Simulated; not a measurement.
All numbers below come from DFT PBE, scalar-relativistic, plane waves, PAW. All cells share a 420 eV cutoff and Γ-centred k meshes spaced about 0.3 Å⁻¹ or finer (0.25 for metals, 2π included). No spin polarisation in the final relaxations.

Each of these unrelaxed guesses is relaxed in cell and atoms within its symmetry. A guess keeps its type if space group and coordination stay and the shape of the cell changes little (axis ratios within about 15 %, angles within 6°); the volume may change.

1. Y3TaF2

```
CELL_PARAMETERS angstrom
5.70482 0.00000 0.00000
-2.85241 4.94052 0.00000
0.00000 0.00000 4.39843
ATOMIC_POSITIONS crystal
Y 0.30029 0.00000 0.00000
Y 0.00000 0.30029 0.00000
Y 0.69971 0.69971 0.00000
Ta 0.00000 0.00000 0.50000
F 0.33333 0.66667 0.00000
F 0.66667 0.33333 0.00000
```

2. Ta2Nb3B

```
CELL_PARAMETERS angstrom
1.52500 0.88046 11.90000
-1.52500 0.88046 11.90000
0.00000 -1.76092 11.90000
ATOMIC_POSITIONS crystal
Ta 0.90000 0.90000 0.90000
Ta 0.10000 0.10000 0.10000
Nb 0.50000 0.50000 0.50000
Nb 0.30000 0.30000 0.30000
Nb 0.70000 0.70000 0.70000
B 0.00000 0.00000 0.00000
```

Q: Which guesses survive the relaxation?

A: Guess 2 keeps its type.

```csv
guess,kept,start group,end group,V start (Å³/atom),V end,"b/a and c/a, end over start",nearest neighbours start,nearest neighbours end
1,no,P-62m,P-62m,20.7,24.2,"1.00, 0.63","F 3, Ta 6, Y 2","F 3, Ta 8, Y 2"
2,yes,R-3m,R-3m,16.0,16.9,"1.00, 0.92","B 6, Nb 3/12, Ta 12","B 6, Nb 3/12, Ta 12"
```

Neighbours count within 15 % of an atom's shortest distance; end groups are read at 0.02 Å (0.05 Å in metals).

Spin–orbit coupling, which can matter for Ta, is left out. The Y3TaF2 P-62m cell has imaginary phonons, to 63i cm⁻¹ on its k mesh, which in a cell without a gap can be an artefact. Without a clear test, and held by symmetry: Ta2Nb3B R-3m.

In counts of neighbours, a slash parts the counts of unlike sites.

Time and hardware: 4 of the runs behind this (PBE cell relaxation; inputs of 6 atoms) took 29 s to 2.4 min of wall time each, on one thread of Intel Xeon 6975P-C (Granite Rapids) or Intel Xeon Platinum 8375C (Ice Lake). Launch command: `dft run input.yaml --threads 1 --pin off --max-ram 2560MiB --backend cpu --events-out ev --progress --plain --runs-dir out`. The hosts were shared with other jobs. The program was a development build.
